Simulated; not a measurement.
# CrTe2: the cell at several levels of theory

One table from this session's results is given with a row withheld; the runs are named, their logs left out.

The runs shown are made with an electronic-structure code. PAW datasets, plane waves, zero pressure. All values are calculated for a non-magnetic cell, which may be hypothetical.

## The cell

The sheet's in-plane cell has a = 4.149 Å, b = 4.149 Å (γ = 120.0°), and its outermost atoms lie 3.37 Å apart along the normal. Around Cr lie 6 Te at 2.93 Å; around Te lie 3 Cr at 2.93 Å.

Coordinates:

```
CELL_PARAMETERS angstrom
4.14857 0.00000 0.00000
-2.07428 3.59277 0.00000
0.00000 0.00000 18.00000
ATOMIC_POSITIONS crystal
Cr 0.00000 0.00000 0.50000
Te 0.33333 0.66667 0.59365
Te 0.66667 0.33333 0.40635
```
The sheet repeats along a and b alone.

Set-up of the first run:

File input.yaml:

```yaml
crystal:
  lattice:
    - [4.14856976, 0.0, 0.0]
    - [-2.07428488, 3.5927668015, 0.0]
    - [0.0, 0.0, 18.0]
  atoms:
    - { symbol: Cr, position: [0.0, 0.0, 0.5] }
    - { symbol: Te, position: [0.3333333333, 0.6666666667, 0.5936512031] }
    - { symbol: Te, position: [0.6666666667, 0.3333333333, 0.4063487969] }
  periodic: [true, true, false]
kpoints:
  mp_grid: { grid: [6, 6, 1] }
hamiltonian:
  xc: pbe
scf:
  occupations: { method: fermi_dirac, width: 0.02 }
relax:
  f_tol: 0.005
  cell: {}
```

Among the steps run: Relaxing with PBE; r2SCAN: cell and atoms; Relaxing with PBEsol; Relaxation with LDA; Relaxing with HSE06.

One table of the session follows, with a row left open; its other results are not shown here.

```
 level  a (Å)  area (Å²/atom)
   PBE      ?               ?
r2SCAN  3.495           3.526
PBEsol  3.406           3.349
   LDA  3.377           3.292
 HSE06  3.425           3.386
```

Q: Estimate the row for PBE from the others.

**Answer.** a (Å): 3.491; area (Å²/atom): 3.518. In the column «a (Å)» it lies between HSE06 (3.425) and r2SCAN (3.495).

The area runs from LDA (least) to r2SCAN (most), a spread of 7.1 %, or 3.5 % in length if all axes shared it alike. LDA's area lies 6.4 % below PBE's. The meshes differ: PBE 6×6×1, r2SCAN 12×12×1, PBEsol 12×12×1, LDA 12×12×1, HSE06 6×6×1.

To keep in mind: Warnings in the runs' records: band table not solved further, slab cell height set, filled band counts differ across k points.

Wall-clock times with 3 atoms in the input: r2SCAN relaxation, 12 s; PBE relaxation, 23 s; PBEsol relaxation, 28 s; LDA relaxation, 28 s; HSE06 relaxation, 2.3 min. They ran on one NVIDIA H100 GPU, with 2 threads of AMD EPYC 7R13 (Zen 3). The times give a sense of scale, and aren't a controlled comparison. The hosts were shared with other jobs. The program was a development build.
